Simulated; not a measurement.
## ZnBr₂ (3R-MoS2 type) under strain

ZnBr₂ (3R-MoS2 type), relaxed with r2SCAN+rVV10. The symmetry is R3m (No. 160, trigonal); a = 3.628 Å, c = 19.642 Å in the conventional setting, 24.88 Å³ an atom. Zn has 6 Br at 2.66 Å; Br has 3 Zn at 2.66 Å.

The axes x, y and z are those of this cell:
```xyz
3
Lattice="1.8140 1.0473 6.5474 -1.8140 1.0473 6.5474 0.0000 -2.0947 6.5474" Properties=species:S:1:pos:R:3 pbc="T T T"
Zn    0.0000    0.0000    0.0001
Br    0.0000    0.0000    8.1798
Br    0.0000    0.0000    4.9150
```

Unstrained: The PBE gap is indirect, 2.307 eV (T to Γ), below the direct gap of 2.404 eV at Γ. With r2SCAN the valence top lies at T and the conduction bottom at Γ, 2.898 eV higher; the smallest vertical gap, at Γ, is 2.996 eV. The HSE06 gap is indirect, 3.470 eV (T to Γ), below the direct gap of 3.574 eV at Γ. Meshes: PBE 8×8×8, r2SCAN 8×8×8, HSE06 6×6×6. Strains are changes of length per length. After each strain the atoms were relaxed again with r2SCAN+rVV10 within the symmetry that the strain leaves, so tilts or polar shifts that break it weren't tested; points keep the names that they have in the unstrained zone. These are computed values for a spin-unpolarised cell that may be hypothetical; none is a measurement.

Changes of the least gap in eV (an overlap counts as a negative gap):

| strain | volume change (%) | space group | PBE | r2SCAN | HSE06 |
| --- | --- | --- | --- | --- | --- |
| biaxial -0.76 % in x and y, z held | -1.5 | R3m | +0.029 | +0.035 | – |

Biaxial -0.76 % in x and y, z held. r2SCAN: the gap goes from 2.898 to 2.933 eV (+0.035 eV). Stress change with PBE, compression positive: xx +0.98, yy +0.98, zz +0.15 GPa.

The runs are scalar-relativistic, without spin-orbit coupling.

Wall-clock times with 3 atoms in the input: PBE single point (2 runs), 5.7 to 8.7 s each on 2 to 4 threads; r2SCAN single point (2 runs), 11 to 16 s each on 2 to 4 threads; HSE06 single point, 6.6 min on 2 threads. The processor wasn't recorded. This isn't a like-for-like benchmark. The program was a development build.
